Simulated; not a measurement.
Method: DFT PBE, scalar-relativistic, plane waves, PAW. All cells share a 420 eV cutoff and Γ-centred k meshes spaced at most about 0.3 Å⁻¹ (about 0.25 or finer for metals, 2π included). No spin polarisation.

These are static total energies at zero pressure.

Two forms of Hf2SiOF2 were relaxed alike.

1.

```yaml
crystal:
  lattice:
    - [4.33295, 0.00000, 0.00000]
    - [0.00000, 4.33295, 0.00000]
    - [0.00000, 0.00000, 4.53141]
  atoms:
    - { symbol: Hf, position: [0.00000, 0.50000, 0.50000] }
    - { symbol: Hf, position: [0.50000, 0.00000, 0.50000] }
    - { symbol: Si, position: [0.00000, 0.00000, 0.00000] }
    - { symbol: O, position: [0.00000, 0.00000, 0.50000] }
    - { symbol: F, position: [0.50000, 0.50000, 0.73517] }
    - { symbol: F, position: [0.50000, 0.50000, 0.26483] }
```

2.

```yaml
crystal:
  lattice:
    - [4.84431, 0.00000, 0.00000]
    - [0.00000, 4.84431, 0.00000]
    - [0.00000, 0.00000, 4.30756]
  atoms:
    - { symbol: Hf, position: [0.00000, 0.50000, 0.00000] }
    - { symbol: Hf, position: [0.50000, 0.00000, 0.00000] }
    - { symbol: Si, position: [0.00000, 0.00000, 0.00000] }
    - { symbol: O, position: [0.00000, 0.00000, 0.50000] }
    - { symbol: F, position: [0.50000, 0.50000, 0.24437] }
    - { symbol: F, position: [0.50000, 0.50000, 0.75563] }
```

Problem. Which arrangement of the elements on these sites is preferred, and by what margin?

Solution. Cell 1 is lower, by 0.78 eV/atom. The two share one framework of sites and differ in which element sits where. Cell 1 has space group P4/mmm (No. 123), 14.2 Å³/atom and no gap on its mesh; cell 2 has space group P4/mmm (No. 123), 16.8 Å³/atom and no gap. The shortest distance is 2.13 Å (F–F) in cell 1 and 2.11 Å (F–F) in cell 2. The denser one is the lower, and pressure would at first widen the difference. In cell 1, Hf has 2 O at 2.17 Å, 4 F at 2.41 Å, 4 Hf at 3.06 Å and 4 Si at 3.13 Å; Si is surrounded by 2 O at 2.27 Å and 8 Hf at 3.13 Å; O is surrounded by 4 Hf at 2.17 Å and 2 Si at 2.27 Å; F has 1 F at 2.13 Å, 1 F at 2.40 Å and 4 Hf at 2.41 Å. In cell 2, around Hf lie 2 Si at 2.42 Å and 4 F at 2.64 Å; Si has 2 O at 2.15 Å and 4 Hf at 2.42 Å; O is surrounded by 2 Si at 2.15 Å; around F lie 2 F at 2.11–2.20 Å and 4 Hf at 2.64 Å. Both come from invented guesses. The lowest form computed isn't among them: it has space group P4mm (No. 99), 13.3 Å³/atom and lies 0.65 eV/atom below the best shown.

Spin–orbit coupling, which can matter for Hf, is left out.
